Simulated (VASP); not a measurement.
# Nb: self-consistent run

Nb, I4/mmm (no. 139), 1 atom in the cell. LAK; PAW potentials Nb_sv (PBE set).

What the run is for: stress.

## Input

INCAR:
```
SYSTEM = Nb
ALGO = Normal
EDIFF = 1E-7
ENCUT = 620
GGA_COMPAT = .False.
ISIF = 2
ISMEAR = 2
KPAR = 2
LASPH = .True.
LCHARG = .False.
LMIXTAU = .True.
LREAL = .False.
LWAVE = .False.
METAGGA = LAK
NBANDS = 25
NELM = 120
PREC = Accurate
SIGMA = 0.05
```

KPOINTS:
```
Automatic mesh
0
Gamma
  18 18 18
  0 0 0
```

POSCAR:
```
Nb
1.0
   -1.6639500000      1.6639500000      1.6805895000
    1.6639500000     -1.6639500000      1.6805895000
    1.6639500000      1.6639500000     -1.6805895000
Nb
1
Direct
    0.0000000000      0.0000000000      0.0000000000
```

Commands:
```
cat potpaw_PBE.64/Nb_sv/POTCAR > POTCAR
mpirun -np 2 vasp_std > vasp.out
```

## Result

- Pressure (GPa): 3.42
- Gap on the mesh (eV): 0.000
- Fermi level (eV): 10.930

VASP 6.6.1 took 234 s on 2 cores (Intel Xeon 6975P-C (Granite Rapids)), a shared host.
